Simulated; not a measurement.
Level of theory: DFT PBE, scalar-relativistic, plane waves, PAW. Settings: cutoff 420 eV, Γ-centred meshes spaced at most about 0.3 Å⁻¹, and about 0.25 Å⁻¹ or finer for metals (2π included), Gaussian smearing. Spin is collinear in cells that carry moments; the others ran without spin or lost their moments.

All energies are static (0 K, no zero-point motion).

Compare these two cells of Ca3CrSe4, each relaxed at this level.

A. (no moments)

```
Ca Cr Se
1.0
     5.75134    0.00000    0.00000
     0.00000    5.75134    0.00000
     0.00000    0.00000    5.75134
Ca Cr Se
3 1 4
Direct
  0.00000 0.50000 0.50000
  0.50000 0.00000 0.50000
  0.50000 0.50000 0.00000
  0.00000 0.00000 0.00000
  0.50000 0.00000 0.00000
  0.00000 0.50000 0.00000
  0.00000 0.00000 0.50000
  0.50000 0.50000 0.50000
```

B. (parallel moments up to 3.6 μB)

```
Ca Cr Se
1.0
     4.05193    0.00000    0.00000
    -2.02596    3.50907    0.00000
     0.00000    0.00000   13.86395
Ca Cr Se
3 1 4
Direct
  0.00000 0.00000 0.50000
  0.00000 0.00000 0.23805
  0.00000 0.00000 0.76195
  0.00000 0.00000 0.00000
  0.33333 0.66667 0.89780
  0.33333 0.66667 0.36885
  0.66667 0.33333 0.10220
  0.66667 0.33333 0.63115
```

Question: Which would you expect to be lower, and how large is the difference?

Answer: B is lower, by 295 meV/atom. A has Ca and Cr ordered on rock salt sites, space group Pm-3m (No. 221), 23.8 Å³/atom and no gap on its mesh; B has space group P-3m1 (No. 164), 24.6 Å³/atom and no gap. Their magnetic states differ too, which can make part of the margin. The lower one is the more open, so pressure narrows the difference. In A, around Ca lie 6 Se at 2.88 Å; around Cr lie 6 Se at 2.88 Å; Se on a site of symmetry 4/mmm has 2 Cr at 2.88 Å and 4 Ca at 2.88 Å; 1 more site not described. In B, Ca on a site of symmetry -3m is surrounded by 6 Se at 2.96 Å and 2 Ca at 3.63 Å; around Cr lie 6 Se at 2.74 Å and 2 Ca at 3.30 Å; Se on its first site is surrounded by 3 Cr at 2.74 Å and 3 Ca at 3.00 Å; 2 more sites not described. Both come from invented guesses. The lowest form computed is the arrangement of A with parallel moments up to 3.8 μB (Pm-3m), 0.32 eV/atom below it.

No Hubbard U is applied to the 3d shell of Cr. The magnetic state reached may not be the lowest. Cells relaxed within their symmetry can be saddle points. Some candidate types were left out of the draw beforehand, so a known form may be missing.
